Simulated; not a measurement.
# What DFT gives for PdS

```
S Pd
1.0
     0.00000    2.47636    2.47636
     2.47636    0.00000    2.47636
     2.47636    2.47636    0.00000
S Pd
1 1
Direct
  0.00000 0.00000 0.00000
  0.50000 0.50000 0.50000
```

Level: PBE, spin-orbit coupling; 420 eV; 12×12×12 Γ-centred mesh; fermi-dirac occupations (width 0.1 eV); the program, fixed geometry.

The state carries no moments; the state need not be the lowest.

**Charges.** Bader charges in e: Pd +0.40, S -0.40. In the mean Pd gives up most and S takes most.
**Forces.** The forces vanish by the symmetry of the sites.
**Stress.** The pressure is 8.9 GPa (compression positive), so with the atoms held at these fractions the cell would first expand.
**Electronic structure.** It is a metal, with about 1.2 states/eV a cell as the mean within 0.25 eV of the Fermi level, mostly S p (46 %) and Pd d (44 %).

Origin: a known structure type with other elements, at an estimated volume, so it need not be a known compound. Caveats: the SCF threshold is loose for a stress.

The run behind this (2 atoms in its input) took 31 s on 2 threads (processor not recorded). The program was a development build.
